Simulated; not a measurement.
## Is this CaCl2 structure stable?

The cell was found from a structure generator's guess, not taken from experiment.

Computed with DFT PBE, scalar-relativistic, plane waves, PAW. The final run on the 3-atom cell used 420 eV, a Γ-centred 6×6×4 mesh, 0.02 eV smearing and no spin polarisation.

```yaml
crystal:
  lattice:
    - [3.50568, 0.00000, 0.00000]
    - [0.00000, 3.50568, 0.00000]
    - [0.00000, 0.00000, 7.54053]
  atoms:
    - { symbol: Ca, position: [0.00000, 0.00000, 0.00000] }
    - { symbol: Cl, position: [0.50000, 0.50000, 0.20618] }
    - { symbol: Cl, position: [0.50000, 0.50000, 0.79382] }
```

Formation energies are uncorrected and refer to the elements' standard structures at the same level (Cl₂ as a molecule).

Problem. These tests were run: energy against the elements; phonons on a 2×2×1 q mesh. What do they show?

Solution.

```csv
test,result
energy against the elements,−2.201 eV/atom
phonons on a 2×2×1 q mesh,imaginary modes down to 64i cm⁻¹
```

It fails one test: phonons on a 2×2×1 q mesh. So it isn't even a local minimum.

No dispersion correction is applied, so the spacing and binding between layers, chains or molecules are poorly described. The run for the phonons used a 6×6×4 k mesh.

Wall-clock times, where recorded: PBE single point (3 atoms), 2.3 s; PBE cell relaxation (2 runs, 3 atoms), 17 to 19 s each; PBE phonon run, 2.1 min. They ran on one thread of Arm Neoverse V1. This isn't a like-for-like benchmark. The hosts were shared, and the program was a development build.
